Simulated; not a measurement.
The calculation used DFT PBE, scalar-relativistic, plane waves, PAW, and for the lanthanide a 4f-in-core norm-conserving potential. Settings: cutoff 690 eV, Γ-centred meshes spaced at most about 0.3 Å⁻¹, and about 0.25 Å⁻¹ or finer for metals (2π included), Gaussian smearing. No spin polarisation.

Temperature and zero-point effects are left out.

Two forms of TmF4 were relaxed alike.

1. Space group P6/mmm (No. 191), hexagonal, a = 3.781 Å, c = 6.426 Å. Tm is surrounded by 12 F at 2.48 Å; around F lie 3 F at 2.18 Å, 1 F at 2.34 Å and 3 Tm at 2.48 Å.

2. Space group Im-3m (No. 229), cubic, a = 5.162 Å. Around Tm lie 8 F at 2.24 Å; around F lie 2 Tm at 2.24 Å and 6 F at 2.58 Å.

Task: Which is lower in energy, and by how much?

Result: Cell 2 is lower, by 0.47 eV/atom. Cell 1 has space group P6/mmm (No. 191), 15.9 Å³/atom and no gap on its mesh; cell 2 has space group Im-3m (No. 229), 13.8 Å³/atom and no gap. Counting F atoms around Tm (those within 1.25 times the shortest such distance or 1.15 times the sum of covalent radii, 1.27 where that leaves under three), cell 1 has Tm 12 and cell 2 has Tm 8. Both come from invented guesses.

Weakly bound directions are ill-defined at this level, which has no dispersion term (P6/mmm), and this can change margins and order among such cells. In P6/mmm, Im-3m an odd number of valence electrons (the lanthanide is held trivalent, its 4f shell in the core) allows no gap without spin; another valence of the lanthanide, a larger cell or a magnetic state could open one. A magnetic state wasn't ruled out in cells without spin, among them P6/mmm, Im-3m. Cells relaxed within their symmetry can be saddle points.

The lanthanide is trivalent by construction, without f bands, f moments or other valences.
